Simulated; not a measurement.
Theory: DFT PBE, scalar-relativistic, plane waves, PAW. All cells share a 420 eV cutoff and Γ-centred k meshes spaced at most about 0.3 Å⁻¹ (about 0.25 or finer for metals, 2π included). No spin polarisation.

Each guess is relaxed in cell and atoms at zero pressure, on a coarse mesh first where it starts far from rest and then on a converged one. The steps can't lower the symmetry of the start, but it can rise. Energies are static (0 K, no zero-point motion).

Two unrelaxed guesses for Al₃As:

A.

```
CELL_PARAMETERS angstrom
-2.21453 2.21453 3.14807
2.21453 -2.21453 3.14807
2.21453 2.21453 -3.14807
ATOMIC_POSITIONS crystal
Al 0.75000 0.25000 0.50000
Al 0.25000 0.75000 0.50000
Al 0.50000 0.50000 0.00000
As 0.00000 0.00000 0.00000
```

B.

```
CELL_PARAMETERS angstrom
4.80677 0.00000 0.00000
0.00000 5.75722 0.00000
0.00000 0.00000 5.05689
ATOMIC_POSITIONS crystal
Al 0.00000 0.25000 0.84300
Al 0.00000 0.75000 0.84300
Al 0.50000 0.75000 0.15700
Al 0.50000 0.25000 0.15700
Al 0.50000 0.00000 0.65700
Al 0.00000 0.50000 0.34300
As 0.00000 0.00000 0.34300
As 0.50000 0.50000 0.65700
```

Problem. Where do they end, and which end is lower?

Solution. B ends lower, by 16 meV/atom. A: I4/mmm at 15.4 Å³/atom → I4/mmm (TiAl3 (D0_22) type) at 17.4 Å³/atom; B: Pmmn at 17.5 Å³/atom → Pmmn at 17.6 Å³/atom. Counting Al atoms around As (those within 1.25 times the shortest such distance or 1.15 times the sum of covalent radii; the shortest distance is added where it is long for a bond), the end of A has As 12 from 2.9 Å and the end of B has As 12. End of A. Conventional cell: a = 4.050 Å, c = 8.507 Å. Al on a site of symmetry 4/mmm has 4 As at 2.86 Å and 8 Al at 2.94 Å; around Al on a site of symmetry -4m2 lie 8 Al at 2.86–2.94 Å and 4 As at 2.94 Å; around As lie 12 Al at 2.86–2.94 Å. End of B. Conventional cell: a = 4.767 Å, b = 5.887 Å, c = 5.020 Å. Al on a site of symmetry m is surrounded by 1 As at 2.76 Å, 8 Al at 2.78–3.03 Å and 3 As at 3.05–3.11 Å; Al on a site of symmetry mm2 has 2 As at 2.75 Å, 2 Al at 2.78 Å, 2 As at 2.96 Å and 6 Al at 2.97–3.00 Å; around As lie 4 Al at 2.75–2.76 Å and 8 Al at 2.96–3.11 Å.

Ends held by symmetry can be saddle points. Neither end is the lowest form computed: that has space group R-3c (No. 167) and lies 34 meV/atom below the better end. Even the lowest of the cells shown lies +0.09 eV/atom against the elements. For metals, differences of a few meV/atom aren't resolved. Some candidate types were left out of the draw beforehand, so a known form may be missing.
